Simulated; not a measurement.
KCmTe₂ in the NaFeO2-type structure

The computed numbers are results of PBE+U (U_eff = 4 eV on Cm 5f), scalar-relativistic (collinear spin) in a plane-wave PAW code at 420 eV, Γ-centred 6×6×6 mesh, 0.05 eV Gaussian smearing; PAW files: the program's generated set soft_2.

```
K Cm Te
1.0
     2.29364    1.32423    8.27065
    -2.29364    1.32423    8.27065
     0.00000   -2.64846    8.27065
K Cm Te
1 1 2
Direct
  0.50000 0.50000 0.50000
  0.00000 0.00000 0.00000
  0.26256 0.26256 0.26256
  0.73744 0.73744 0.73744
```

The cell came from substitution into a structure type; whether the compound takes it is for experiment to say.

Magnetic state: ferromagnetic, site spin moments Cm 6.92 μB.

Cell and atoms are those of this level's equilibrium.

Path: Γ–T–H2 | H0–L–Γ–S0 | S2–F–Γ, with Γ = (0.000, 0.000, 0.000), T = (0.500, 0.500, 0.500), H2 = (0.816, 0.184, 0.500), H0 = (0.500, -0.184, 0.184), L = (0.500, 0.000, 0.000), S0 = (0.342, -0.342, 0.000), S2 = (0.658, 0.000, 0.342), F = (0.500, 0.000, 0.500) in reciprocal vectors of the calculation's cell.

Bands as a text map, energy in eV from the Fermi level (dashes), each leg drawn with the same width, + spin up, o spin down, # both:
```
  3.71 |ooo###oo++oo##+++ oooo  oo##oo#o#oo#   ++++++   +#++#oo
  3.43 |+++++#++oo#+  ooo#+++##### o#++++++ oo#oooo#####ooo+ ++
  3.14 |    o+  +o +  ooooooo     #+o+  +#+o## ooo oo+++ # o#+ 
  2.86 |   o     +++ o   oo +++++  o+o    o#ooo      o#+# o #  
  2.57 |  o +   oo#o#####++# ++++++ o o o#o#++ ####+++ o + ooo 
  2.29 |ooo#ooooo#o  o#######oooooo#o#oooo+  ##############oooo
  2.00 |o##oooooooooo#oooooooooooooo#ooo#oo##oooooooooooooo#o#o
  1.71 |+       #ooo#o#####oo      oo+++ +#o#####oo        o#++
  1.43 |++++++++++++++     + oooooo  +++++++     ++oo    oo  ++
  1.14 |                    +      ++              + oooo  ++  
  0.86 |                     ++++++                 ++    +    
  0.57 |                                              ++++     
  0.29 |                                                       
  0.00 |-------------------------------------------------------
 -0.29 |                                                       
 -0.57 |++++++++                     ++++                    ++
 -0.86 |##oooooo++                  +####++                 +##
 -1.14 |oo++    oo++               #o#oooo#+              +#ooo
 -1.43 |  oo+    ##o#         #####o o   #oo#        +##### +  
 -1.71 |    o+++#o # #oo   +##+++#  +      # #   #####oooo  o  
 -2.00 |oooooooooo###########ooooo#ooooooo###########oooo###ooo
 -2.29 |++++++++#++##+++   ####### #+#+++## ##   ++#+++++#####+
 -2.57 |        +o   #oooo#      +#o#+   +####oooo#oooooo  o+  
 -2.86 |         +#oo##############+       +++###++++++++##+   
 -3.14 |         oo#+                      o              o    
 -3.43 |    oo###+++#o####oo      ##o     #+#o###oo      o+#o  
 -3.71 |oo##++       +    ++#oooo#  +#ooo#   +   ++#o   o+  +#o
 -4.00 |++                   ++++     +++           +###+     +
        Γ      T      HH       L       Γ       SS      F      Γ
```

Q: By these bands, is it a metal or an insulator, and if it has a gap, where are the band edges on this path?

A: An insulator with a gap of 0.99 eV on the path, the valence band topping at Γ and the conduction band bottoming at F; the smallest direct gap is 1.83 eV.

Formal charges K⁺, Cm³⁺, Te²⁻ leave Cm³⁺ with an open 5f⁷ shell. A part-filled shell gives a gap only if something splits it: here on each such atom exchange fills one spin channel and leaves the other empty, so the half-filled shell acts almost as a closed one, and the gap is 0.99 eV.

Within 0.6 eV of the edges the projected states are 92 % Te 5p at the top of the valence band and 81 % Cm 6d at the bottom of the conduction band. The lowest excitation takes an electron from Te back to Cm, as in polar semiconductors.

Spin–orbit coupling, which matters for such heavy elements, is left out. The run wasn't fully tested for a lower electronic state. Site moments are of spin, integrated over atomic spheres.

Time and hardware: the run behind this (4 atoms in its input, 3 SCF iterations) needed 2.4 min (wall time) on 2 threads (processor not recorded). Launch command: `dft run input.yaml --threads 2 --pin off --max-ram 2662MiB --backend cpu --events-out ev --progress --plain --runs-dir out`. The program was a development build.
